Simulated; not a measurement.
Input

```yaml
crystal:
  lattice:
    - [5.9543886788, 0.0, 0.0]
    - [-2.9771943394, 5.1566518598, 0.0]
    - [0.0, 0.0, 3.5377625089]
  atoms:
    - { symbol: Na, position: [1.0, 0.0, 0.0] }
    - { symbol: Na, position: [0.3333333333, 0.6666666667, 0.5] }
    - { symbol: Na, position: [0.6666666667, 0.3333333333, 0.5] }
hamiltonian:
  xc: blyp
  pseudopotentials:
    kind: paw
    paw:
      Na: "pseudopotentials/Na.paw"
basis:
  ecutwfc: 420
  fft_grid_basis: typed
kpoints:
  mp_grid: { grid: [7, 7, 10], shift: [0, 0, 0] }
magnetization:
  spin_polarized: false
scf:
  occupations: { method: fermi_dirac, width: 0.1 }
  lower_state_search: "off"
output:
  stress: true
```

Output

```
Engine: dft, x86_64-unknown-linux-gnu
Pseudopotentials: kind: paw
Pseudopotential: Na, paw, valence charge 9, recommended cutoff 420 eV (normal) 
Functional definition: BLYP
  parameter beta = 0.0042
  parameter a = 0.04918
  parameter b = 0.132
  parameter c = 0.2533
  parameter d = 0.349
  exchange = b88_x(beta = beta)
  correlation = lyp_c(a = a, b = b, c = c, d = d)
Crystal: 3 atoms, lattice volume = 108.626 Å³
Basis set: ecut = 420 eV, 2123 PW (Γ), exchange–correlation on 80×80×48 points (8 copies of the dense FFT grid, shifted against one another)
Bands: 18, of which v1, the nominal top of the filled ones, is band 14 counted from 1 (13 counted from 0)
Symmetry: 24 space group operations
Space group: P6/mmm (ITA 191), of the structure as read, at distance tolerance 4.8e-5 Å
k-points: 48 of 490
Non-local potential: Na, projectors of the file, l = 0: 3, l = 1: 2, l = 2: 1
PAW form: soft (Blöchl's): semilocal exchange-correlation on the pseudo side does not see the compensation charge
PAW frozen core: Na, regenerated for the run's functional, and the local potential with it (the file was generated under x = pbe(κ = 0.804, μ = 0.2195149727645171), c = pbe(β = 0.06672455060314922))
PAW one-centre angular grid: Na, 110 points (default); XC on 96 Gauss nodes
Initial density: superposition of atomic densities (neutral atoms: chi_scale 0, normalization atom), corrected by the library's trained network
Initial wavefunctions: pseudopotential atomic-orbital guess
Functional: x = b88, c = lyp
SCF iter   1: F=—  HF=-4468.064810 eV  |F-HF|=—  |Δ(HF+E_count)|=         —  Δρ=1.07e-3  dr2=1.45e-3  ethr=1.77e-3  ⟨swp⟩=4.2  Hψ=3689  notcnv=0
SCF iter   2: F=—  HF=-4468.064633 eV  |F-HF|=—  |Δ(HF+E_count)|=   1.76e-4  Δρ=8.46e-4  dr2=9.11e-4  ethr=5.37e-6  ⟨swp⟩=2.0  Hψ=1864  notcnv=0
SCF iter   3: F=—  HF=-4468.065603 eV  |F-HF|=—  |Δ(HF+E_count)|=   9.70e-4  Δρ=4.80e-4  dr2=2.94e-4  ethr=3.38e-6  ⟨swp⟩=2.1  Hψ=1382  notcnv=0
SCF iter   4: F=—  HF=-4468.065772 eV  |F-HF|=—  |Δ(HF+E_count)|=   1.68e-4  Δρ=3.19e-4  dr2=8.62e-5  ethr=1.09e-6  ⟨swp⟩=2.9  Hψ=1381  notcnv=0
SCF iter   5: F=—  HF=-4468.065865 eV  |F-HF|=—  |Δ(HF+E_count)|=   9.34e-5  Δρ=2.10e-4  dr2=2.09e-5  ethr=3.19e-7  ⟨swp⟩=2.0  Hψ=1543  notcnv=0
SCF iter   6: F=—  HF=-4468.065852 eV  |F-HF|=—  |Δ(HF+E_count)|=   1.32e-5  Δρ=6.17e-5  dr2=2.70e-6  ethr=7.75e-8  ⟨swp⟩=2.0  Hψ=1510  notcnv=0
SCF iter   7: F=—  HF=-4468.065852 eV  |F-HF|=—  |Δ(HF+E_count)|=   3.98e-7  Δρ=1.50e-5  dr2=1.50e-7  ethr=1.00e-8  ⟨swp⟩=2.0  Hψ=1529  notcnv=0
SCF iter   8: F=-4468.065852 eV  HF=-4468.065852 eV  |F-HF|=5.50e-8  |Δ(HF+E_count)|=   5.12e-9  Δρ=1.01e-5  dr2=5.74e-8  ethr=3.70e-10  ⟨swp⟩=3.9  Hψ=2443  notcnv=0
SCF 1 converged in 8 iterations: F = -4468.065852 eV  dr2 = 5.74e-8
SCF converged after 8 iterations
Free energy (F): -4468.065852 eV
Harris-Foulkes:  -4468.065852 eV  (|F-HF|=5.50e-8)
Internal energy: -4468.011871 eV  (E = F + TS)
E sigma→0 (E₀):  -4468.038862 eV
Entropy (-TS):   -0.053980 eV (-17.993 meV/atom)
Fermi energy:    2.274544 eV
--- Per-component energies (eV) ---
  E_band       = -718.267108
  E_kinetic    = 360.170413
  E_local      = -4306.848899  (includes V_loc(G=0)·N_el)
  E_nonlocal   = 340.058658
  E_hartree    = 1577.171719
  E_xc         = -113.362727
  E_vxc        = -145.907676  (∫ρ·V_xc dr)
  E_paw        = -800.103022  (= ΣΔE_a)
  E_vpaw       = -120.070670  (= ΣTr[D̂ρ^β])
  E_aug_tail   = -0.000067  (compensation charges beyond the density's cutoff)
  E_ewald      = -1525.105456
  E_core_change = 0.007510  (= ΣΔE_core)
  E_smearing   = -0.053980  (= −TS)
  E_closure    = -0.000000  (closes the sum)
  Σ components = -4468.065852   (vs F -4468.065852, Δ=0.00e0)
--- Stress (GPa, compression-positive) ---
        0.252557      -0.000000       0.000000
        0.000000       0.252557       0.000000
        0.000000       0.000000       0.426201
  P = ⅓ Tr σ = 0.3104 GPa (3.104 kbar)
```

Timing: the BLYP equation of state behind this (3 atoms in its input) needed 1.2 s (wall time) on 2 threads of Intel Xeon 6975P-C (Granite Rapids). The host was shared, so the time is rough. The program was a development build.
